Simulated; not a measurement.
A single layer of LaSCl after relaxation:

```yaml
crystal:
  lattice:
    - [4.32971, 0.00000, 0.00000]
    - [-2.16486, 3.74964, 0.00000]
    - [0.00000, 0.00000, 32.00000]
  periodic: [true, true, false]
  atoms:
    - { symbol: La, position: [0.00000, 0.00000, 0.50471] }
    - { symbol: S, position: [0.33333, 0.66667, 0.54158] }
    - { symbol: Cl, position: [0.66667, 0.33333, 0.45371] }
```

The calculation used DFT PBE+D3(BJ), scalar-relativistic, plane waves, PAW. Settings: cutoff 420 eV, Γ-centred mesh 6×6×1 on the computed 3-atom cell, Gaussian smearing of 0.02 eV; no spin polarisation. The sheet is isolated along c (Coulomb cut-off).

For the sheet, the band gap on the sampled k points is 3.52 eV, the least direct gap is 3.61 eV and the ionisation potential from the Kohn-Sham band edge is 7.17 eV (top face), 6.50 eV (bottom face). The electron affinity from the Kohn-Sham band edge is 3.65 eV (top face), 2.98 eV (bottom face). The bader charges (e) is La1 1.91, S2 -1.16, Cl3 -0.74.

Spin-orbit coupling is left out, which matters for the bands of heavy elements. Empty f levels come out too low without a Hubbard U and can form the conduction band's edge or flat bands above it. The sheet is a generated trial structure of the 1T type, which may not exist.

Time and hardware: the PBE+D3(BJ) single point behind this (3 atoms in its input) needed 26 s on 2 threads of Arm Neoverse V2, with a peak memory of 0.67 GiB. Command: `dft run input.yaml --threads 2 --pin off --max-ram 5632MiB --backend cpu --events-out ev --progress --plain --runs-dir out`. The host was shared with other jobs. The program was a development build.
